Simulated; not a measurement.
The calculation used DFT PBE, scalar-relativistic, plane waves, PAW. Cutoff 420 eV, Γ-centred meshes of about 0.25 Å⁻¹ or finer for metals and 0.3 Å⁻¹ for insulators (2π included), Gaussian smearing. No spin polarisation.

These are static total energies at zero pressure.

Compare these two cells of Mg₃CdSe₂O₂, each relaxed at this level.

A.

```
Mg Cd Se O
1.0
     3.66382    0.00000    0.00000
    -1.83191    3.17296    0.00000
     0.00000    0.00000   12.28885
Mg Cd Se O
3 1 2 2
Direct
  0.33333 0.66667 0.91667
  0.00000 0.00000 0.64388
  0.66667 0.33333 0.43209
  0.00000 0.00000 0.14280
  0.33333 0.66667 0.27103
  0.66667 0.33333 0.75438
  0.00000 0.00000 0.96739
  0.00000 0.00000 0.48675
```

B.

```
Mg Cd Se O
1.0
     4.13661    0.00000    0.00000
     0.00000    4.13661    0.00000
     0.00000    0.00000   10.28972
Mg Cd Se O
3 1 2 2
Cartesian
  2.0683 0.0000 10.2526
  0.0000 2.0683 0.0371
  2.0683 2.0683 5.1449
  0.0000 0.0000 5.1449
  2.0683 0.0000 6.7880
  0.0000 2.0683 3.5018
  0.0000 0.0000 0.0000
  2.0683 2.0683 0.0000
```

Question: Which is lower in energy, and by how much?

Answer: B is lower, by 41 meV/atom. A has space group P3m1 (No. 156), 17.9 Å³/atom and no gap on its mesh; B has space group P-4m2 (No. 115), 22.0 Å³/atom and a gap of 0.99 eV. Counting O or Se atoms around Cd and Mg (for each partner element, those within 1.25 times its shortest distance or 1.15 times the sum of covalent radii, where it is the nearest in units of that sum or under 1.3; a slash parts the counts of unlike sites), A has Mg 4/6, Cd 4 and B has Mg 4, Cd 4. In A, Mg on its first site is surrounded by 3 O at 2.21 Å and 3 Se at 2.91 Å; around Cd lie 1 O at 2.16 Å and 3 Se at 2.64 Å; around Se on its first site lie 3 Cd at 2.64 Å and 3 Mg at 2.90 Å; O on its first site has 1 Cd at 2.16 Å and 3 Mg at 2.21 Å; 4 more sites not described. In B, around Mg on a site of symmetry 2mm lie 4 O at 2.07 Å; around Cd lie 4 Se at 2.64 Å and 4 Mg at 2.93 Å; Se has 2 Cd at 2.64 Å and 2 Mg at 2.64 Å; O on its first site is surrounded by 4 Mg at 2.07 Å; 2 more sites not described. Both come from trial cells of a structure search, whose lowest cell (P-4m2, 18.6 Å³/atom) lies 144 meV/atom below the lower of the two.

Weakly bound directions are ill-defined at this level, which has no dispersion term (P-4m2), and this can change margins and order among such cells. Kohn–Sham gaps at this level usually fall short of measured ones. The zero gap of P3m1 may come from the functional, which often closes small gaps. Trial moments fell under 0.15 μB along the way in P3m1; another start might hold them. Cells relaxed within their symmetry can be saddle points. Some structure types and database cells were kept out of the candidates from the start, so a known form may be missing.

Wall times with 8 atoms in the input, where recorded: PBE single point (2 runs), 41 to 42 s each; PBE cell relaxation (3 runs), 2.8 to 8.3 min each. They ran on one thread of Arm Neoverse V1. Launch command: `dft run input.yaml --threads 1 --pin off --max-ram 2560MiB --backend cpu --events-out ev --progress --plain --runs-dir out`. Each time covers all that its run computed. The hosts were shared with other jobs. The program was a development build.
